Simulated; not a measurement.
Theory: DFT PBE, scalar-relativistic, plane waves, PAW. All cells share a 420 eV cutoff and Γ-centred k meshes spaced at most about 0.3 Å⁻¹ (about 0.25 or finer for metals, 2π included). No spin polarisation.

All energies are static (0 K, no zero-point motion).

Compare these two cells of Zr₄F, each relaxed at this level.

1.

```cif
data_structure
_symmetry_space_group_name_H-M 'Im-3m'
_symmetry_Int_Tables_number 229
_cell_length_a 5.9646
_cell_length_b 5.9646
_cell_length_c 5.9646
_cell_angle_alpha 90.000
_cell_angle_beta 90.000
_cell_angle_gamma 90.000
_cell_volume 212.20
loop_
_atom_site_label
_atom_site_type_symbol
_atom_site_symmetry_multiplicity
_atom_site_Wyckoff_symbol
_atom_site_fract_x
_atom_site_fract_y
_atom_site_fract_z
_atom_site_occupancy
Zr1 Zr 8 c 0.25000 0.25000 0.75000 1
F1 F 2 a 0.00000 0.00000 0.00000 1
```

2.

```cif
data_structure
_symmetry_space_group_name_H-M 'I-43m'
_symmetry_Int_Tables_number 217
_cell_length_a 6.0477
_cell_length_b 6.0477
_cell_length_c 6.0477
_cell_angle_alpha 90.000
_cell_angle_beta 90.000
_cell_angle_gamma 90.000
_cell_volume 221.19
loop_
_atom_site_label
_atom_site_type_symbol
_atom_site_symmetry_multiplicity
_atom_site_Wyckoff_symbol
_atom_site_fract_x
_atom_site_fract_y
_atom_site_fract_z
_atom_site_occupancy
Zr1 Zr 8 c 0.21540 0.21540 0.21540 1
F1 F 2 a 0.00000 0.00000 0.00000 1
```

Problem. Which form is favoured at zero pressure, and by what margin per atom?

Solution. Cell 2 is lower, by 23 meV/atom. Cell 1 has space group Im-3m (No. 229), 21.2 Å³/atom and no gap on its mesh; cell 2 has space group I-43m (No. 217), 22.1 Å³/atom and no gap. Counting Zr atoms around F (those within 1.25 times the shortest such distance or 1.15 times the sum of covalent radii, 1.27 where that leaves under three), cell 1 has F 8 and cell 2 has F 4. The lower one is the more open, so pressure narrows the difference. Even the lower one lies +0.17 eV/atom against the reference forms of the elements (uncorrected), so neither is stable at this level. In cell 1, Zr has 2 F at 2.58 Å and 6 Zr at 2.98 Å; F has 8 Zr at 2.58 Å. In cell 2, around Zr lie 1 F at 2.26 Å, 1 F at 2.98 Å, 6 Zr at 3.08 Å and 3 Zr at 3.68 Å; around F lie 4 Zr at 2.26 Å. Both come from invented guesses. The lowest form computed isn't among them: it has space group I4/mmm (No. 139), 22.5 Å³/atom and lies 94 meV/atom below the best shown.

For metals, differences of a few meV/atom aren't resolved. A magnetic state wasn't ruled out in cells without spin, among them Im-3m, I-43m. Cells relaxed within their symmetry can be saddle points. Some structure types and database cells were kept out of the candidates from the start, so a known form may be missing.
